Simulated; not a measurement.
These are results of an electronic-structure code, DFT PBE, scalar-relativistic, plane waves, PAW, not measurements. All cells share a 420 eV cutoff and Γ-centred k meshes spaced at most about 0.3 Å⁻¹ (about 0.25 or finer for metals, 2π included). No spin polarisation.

Each guess is relaxed in cell and atoms at zero pressure, on a coarse mesh first where it starts far from rest and then on a converged one. The steps can't lower the symmetry of the start, but it can rise. Energies are static (0 K, no zero-point motion).

Two unrelaxed guesses for Ta2B2O:

Guess 1.

```yaml
crystal:
  lattice:
    - [3.13639, 0.00000, 0.00000]
    - [-1.56819, 2.71619, 0.00000]
    - [0.00000, 0.00000, 7.36469]
  atoms:
    - { symbol: Ta, position: [0.00000, 0.00000, 0.00000] }
    - { symbol: Ta, position: [0.33333, 0.66667, 0.50000] }
    - { symbol: B, position: [0.33333, 0.66667, 0.24290] }
    - { symbol: B, position: [0.33333, 0.66667, 0.75710] }
    - { symbol: O, position: [0.00000, 0.00000, 0.50000] }
```

Guess 2.

```yaml
crystal:
  lattice:
    - [3.54713, 0.00000, 0.00000]
    - [-1.77357, 3.07191, 0.00000]
    - [0.00000, 0.00000, 5.67348]
  atoms:
    - { symbol: Ta, position: [0.66667, 0.33333, 0.76885] }
    - { symbol: Ta, position: [0.33333, 0.66667, 0.23115] }
    - { symbol: B, position: [0.66667, 0.33333, 0.37852] }
    - { symbol: B, position: [0.33333, 0.66667, 0.62148] }
    - { symbol: O, position: [0.00000, 0.00000, 0.00000] }
```

Question: Which guess leads to the lower structure, and by how much?

Answer: Guess 2 ends lower, by 0.68 eV/atom. Guess 1: P-6m2 at 12.5 Å³/atom → P-6m2 at 13.6 Å³/atom; Guess 2: P-3m1 at 12.4 Å³/atom → P-3m1 at 10.7 Å³/atom. Counting B or Ta atoms around O (for each partner element, those within 1.25 times its shortest distance or 1.15 times the sum of covalent radii, where it is the nearest in units of that sum or under 1.3), the end of guess 1 has O 3 and the end of guess 2 has O 6. The end of guess 1 holds B–B pairs (shortest 1.65 Å); the end of guess 2 holds B–B nets (shortest 1.80 Å). End of guess 1. Conventional cell: a = 3.595 Å, c = 6.087 Å. Ta on its first site is surrounded by 6 B at 2.23 Å; B is surrounded by 1 B at 1.65 Å and 4 Ta at 2.22–2.23 Å; around O lie 3 Ta at 2.08 Å; 1 more site not described. End of guess 2. Conventional cell: a = 2.957 Å, c = 7.035 Å. Ta is surrounded by 1 B at 2.23 Å, 3 O at 2.32 Å, 3 B at 2.39 Å and 6 Ta at 2.96 Å; B is surrounded by 3 B at 1.80 Å, 1 Ta at 2.23 Å and 3 Ta at 2.39 Å; O is surrounded by 6 Ta at 2.32 Å.

Ends held by symmetry can be saddle points. Neither end is the lowest form computed: that has space group P2/m (No. 10) and lies 182 meV/atom below the better end. Spin–orbit coupling, which can matter for Ta, is left out. Some structure types and database cells were kept out of the candidates from the start, so a known form may be missing.
